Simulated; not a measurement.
## Si and Sn on the sites of hcp: ordering energies of SiSn5

Theory: DFT PBE, scalar-relativistic, plane waves, PAW. Settings: cutoff 420 eV, Γ-centred meshes spaced at most about 0.3 Å⁻¹, and about 0.25 Å⁻¹ or finer for metals (2π included), Gaussian smearing. No spin polarisation.

Temperature and zero-point effects are left out. Each row is a relaxed arrangement of Si and Sn on shared sites of the hcp type. The column n gives the unlike atoms among the 12 nearest shared sites, averaged over those sites; energies count from the lowest row.

```
row      space group    source  atoms  n (of 12)  V (Å³/atom)  gap on mesh (eV)  ΔE (meV/atom)
  1  P-6m2 (No. 187)  invented      6       2.00        25.93                 0            0.0
  2    R32 (No. 155)  invented      6       4.00        25.87                 0              ?
  3  P-62m (No. 189)  invented      6       4.00        25.86                 0            8.7
```

The cell of row 2:

```cif
data_structure
_symmetry_space_group_name_H-M 'R32:H'
_symmetry_Int_Tables_number 155
_cell_length_a 5.7984
_cell_length_b 5.7984
_cell_length_c 15.9924
_cell_angle_alpha 90.000
_cell_angle_beta 90.000
_cell_angle_gamma 120.000
_cell_volume 465.64
loop_
_atom_site_label
_atom_site_type_symbol
_atom_site_symmetry_multiplicity
_atom_site_Wyckoff_symbol
_atom_site_fract_x
_atom_site_fract_y
_atom_site_fract_z
_atom_site_occupancy
Si1 Si 3 b 0.66667 0.33333 0.83333 1
Sn1 Sn 6 c 0.33333 0.66667 0.82981 1
Sn2 Sn 9 d 0.65394 0.00000 0.00000 1
```

**Question.** Estimate the missing energy, and say where the row ranks.

**Answer.** 23.4 meV/atom, above row 3, the highest. The count n alone doesn't order these rows. Rows 2 and 3 share n and still differ by 14.7 meV/atom, so farther pairs, strain or a change of electronic state count too. Row 2: Around Si lie 12 Sn at 3.27–3.35 Å; Sn on a site of symmetry 3 has 9 Sn at 3.29–3.35 Å and 3 Si at 3.35 Å; Sn on a site of symmetry 2 is surrounded by 2 Si at 3.27 Å and 10 Sn at 3.29–3.48 Å.

For metals, differences of a few meV/atom aren't resolved. The lowest form computed is outside the table: P-3m1, 100 meV/atom below the lowest row. Only small cells were tried. Some structure types and database cells were kept out of the candidates from the start, so a known form may be missing.
